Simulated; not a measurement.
Theory: DFT PBE, scalar-relativistic, plane waves, PAW. Settings: cutoff 420 eV, Γ-centred meshes spaced at most about 0.3 Å⁻¹, and about 0.25 Å⁻¹ or finer for metals (2π included), Gaussian smearing. No spin polarisation.

Temperature and zero-point effects are left out.

Two relaxed structures of SiC₄:

1.

Space group P-3m1 (No. 164). a = 2.470 Å, b = 2.470 Å, c = 26.655 Å, α = 90.00°, β = 90.00°, γ = 120.00°
```
atom  site  symmetry       x       y       z
  Si    2d       3m.  0.6667  0.3333  0.1675
   C    2d       3m.  0.6667  0.3333  0.0000
   C    2d       3m.  0.6667  0.3333  0.3352
   C    2d       3m.  0.6667  0.3333  0.5000
   C    2d       3m.  0.6667  0.3333  0.6648
```

2.

Space group Pmna (No. 53). a = 5.654 Å, b = 3.787 Å, c = 3.920 Å, α = 90.00°, β = 90.00°, γ = 90.00°
```json
{"atom": "Si", "site": "2a", "symmetry": "2/m..", "x": "0.5000", "y": "0.0000", "z": "0.5000"}
{"atom": "C", "site": "4f", "symmetry": "2..", "x": "0.8772", "y": "0.5000", "z": "0.5000"}
{"atom": "C", "site": "4g", "symmetry": ".2.", "x": "0.7500", "y": "0.7255", "z": "0.7500"}
```

Question: Which form is favoured at zero pressure, and by what margin per atom?

Answer: Cell 1 is lower, by 0.38 eV/atom. Cell 1 has space group P-3m1 (No. 164), 14.1 Å³/atom and no gap on its mesh; cell 2 has space group Pmna (No. 53), 8.4 Å³/atom and a gap of 0.37 eV. Counting C atoms around Si (those within 1.25 times the shortest such distance or 1.15 times the sum of covalent radii, 1.27 where that leaves under three; the shortest distance is added where it exceeds 1.18 times the sum of covalent radii), cell 1 has Si 26 from 4.5 Å and cell 2 has Si 4. Cell 1 holds Si–Si nets (shortest 2.47 Å) and C–C nets (shortest 1.43 Å); cell 2 holds C–C nets (shortest 1.39 Å). Even the lower one lies +0.19 eV/atom against the reference forms of the elements (uncorrected), so neither is stable at this level. In cell 1, around Si lie 6 Si at 2.47 Å; around C on its first site lie 3 C at 1.43 Å; C on its second site is surrounded by 3 C at 1.43 Å; 2 more sites not described. In cell 2, Si has 4 C at 2.01 Å; C on its first site is surrounded by 1 C at 1.39 Å and 2 C at 1.49 Å; around C on its second site lie 2 C at 1.49 Å and 2 Si at 2.01 Å. Both come from invented guesses.

No dispersion correction is applied, so the spacing and binding between layers, chains or molecules are poorly described (P-3m1), and this can change margins and order among such cells. Kohn–Sham gaps at this level usually fall short of measured ones. Cells relaxed within their symmetry can be saddle points.
